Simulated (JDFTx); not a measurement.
## AlP in JDFTx: convergence with smearing width

AlP:

```
Al P
1.0
     3.11911    0.00000    0.00000
     0.00000    3.11911    0.00000
     0.00000    0.00000    3.11911
Al P
1 1
Direct
  0.00000 0.00000 0.00000
  0.50000 0.50000 0.50000
```

The cell was built by a generator and needn't be a form met in nature.

* Program: JDFTx 1.7.0 (patched build)
* Task: convergence study
* Functional: RPBE
* Potentials or basis: PseudoDojo-SR-PBE-0.5-stringent with smoothed tails
* Cutoff: 599 eV
* Density cutoff: 4789 eV
* k mesh: 9 × 9 × 9
* Occupations: fermi-dirac, width 0.3 eV
* Spin: no spin polarisation

These are the settings of the first run; the series varies smearing width, with any setting tied to it.

Hardware: 1 thread of Intel(R) Xeon(R) Platinum 8488C (Sapphire Rapids), on a shared host.

| smearing width | energy less the tightest run, at zero smearing (meV/atom) | pressure (GPa) | SCF cycles | CPU time (s) | peak memory (GiB) |
| --- | --- | --- | --- | --- | --- |
| 0.3 eV | -2.64 | 0.81 | 12 | 11 | 0.06 |
| 0.2 eV | -2.92 | 0.53 | 13 | 11 | 0.06 |
| 0.15 eV | -2.93 | 0.45 | 13 | 11 | 0.06 |
| 0.1 eV | -2.14 | 0.43 | 13 | 11 | 0.06 |
| 0.05 eV | -0.63 | 0.53 | 13 | 11 | 0.06 |
| 0.025 eV | -0.14 | 0.67 | 14 | 11 | 0.06 |
| 0.01 eV | 0.00 | 0.78 | 13 | 11 | 0.06 |

Against the tightest run, the energy stays within 1 meV/atom from 0.05 eV on. Not settled before the last step: the pressure (to 0.1 GPa). Narrower smearing needs a denser k mesh, so at a fixed mesh the narrowest width isn't the most accurate. The tightest run that finished is the yardstick and may itself not be fully converged.

Caveat, for the tightest run too: the potentials were made for another functional, which shifts forces and pressure.
